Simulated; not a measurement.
**V, omega (AlB2-type): geometry optimisation**

Theory: DFT, RPBE, plane waves (420 eV) with PAW, scalar-relativistic. (PAW data from PBE, frozen cores regenerated.)

k-point mesh 9×9×12, Fermi-Dirac smearing 0.1 eV, no spin polarisation. Cell and atoms relax.

Starting structure:

```
V
1.0
     4.27512    0.00000    0.00000
    -2.13756    3.70236    0.00000
     0.00000    0.00000    2.62065
V
3
Direct
  0.00000 0.00000 0.00000
  0.33333 0.66667 0.50000
  0.66667 0.33333 0.50000
```

Problem. What cell does the relaxation end in?

Solution. P6/mmm with a = 4.485 Å, c = 2.414 Å (c/a = 0.538); 14.02 Å³ per atom against 13.83 at the start (1.4 %).

Problem. How much energy does the relaxation gain?

Solution. 108.9 meV per atom.

The RPBE relaxation behind this (3 atoms in its input) took 26 s of wall time on 2 threads (processor not recorded). The program was a development build.
